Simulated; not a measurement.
Theory: DFT PBE, scalar-relativistic, plane waves, PAW. All cells share a 420 eV cutoff and Γ-centred k meshes spaced at most about 0.3 Å⁻¹ (about 0.25 or finer for metals, 2π included). No spin polarisation.

All energies are static (0 K, no zero-point motion).

Task: Order these relaxed structures of Be3Cd2O3 by energy, lowest first, with the energy over the lowest of them.
A.

```
Be Cd O
1.0
     2.73951    0.00000    0.00000
    -1.36976    2.37249    0.00000
     0.00000    0.00000   20.30991
Be Cd O
3 2 3
Direct
  0.33333 0.66667 0.43445
  0.66667 0.33333 0.56558
  0.33333 0.66667 0.99999
  0.00000 0.00000 0.21562
  0.00000 0.00000 0.78436
  0.66667 0.33333 0.43325
  0.33333 0.66667 0.56678
  0.66667 0.33333 0.99999
```

B.

```
Be Cd O
1.0
     2.75003    0.00000    0.00000
    -1.37501    2.38159    0.00000
     0.00000    0.00000   17.47323
Be Cd O
3 2 3
Direct
  0.33333 0.66667 0.84640
  0.00000 0.00000 0.00000
  0.33333 0.66667 0.15360
  0.66667 0.33333 0.59896
  0.66667 0.33333 0.40104
  0.00000 0.00000 0.84509
  0.33333 0.66667 0.00000
  0.00000 0.00000 0.15491
```

C.

```
Be Cd O
1.0
     4.69283    0.00000    0.00000
    -2.34642    4.06411    0.00000
     0.00000    0.00000    7.50587
Be Cd O
3 2 3
Direct
  0.33302 0.00000 0.00000
  0.00000 0.33302 0.00000
  0.66698 0.66698 0.00000
  0.66667 0.33333 0.50000
  0.33333 0.66667 0.50000
  0.33359 0.33359 0.00000
  0.66641 0.00000 0.00000
  0.00000 0.66641 0.00000
```

Result: B (0 meV/atom), A (21 meV/atom), C (64 meV/atom). Forms: B P-6m2; A P3m1; C P-62m. Counting O atoms around Be and Cd (those within 1.25 times the shortest such distance or 1.15 times the sum of covalent radii; a plus sign parts nearer from farther groups; the shortest distance is added where it is long for a bond): B has Be 3, Cd 3+3 from 4.6 Å; A has Be 3, Cd 6+6 from 4.7 Å; C has Be 3, Cd 6+6 from 4.1 Å. All come from invented guesses. The lowest form computed isn't among them: it has space group P3m1 (No. 156), 14.2 Å³/atom and lies 5 meV/atom below the best shown.

The k mesh leaves some 4 meV/atom of noise in the energy of each metallic cell. No dispersion correction is applied, so the spacing and binding between layers, chains or molecules are poorly described (P-6m2, P3m1, P-62m), and this can change margins and order among such cells. Cells relaxed within their symmetry can be saddle points. Some types were kept out of the candidates beforehand, so the set may lack a known form.
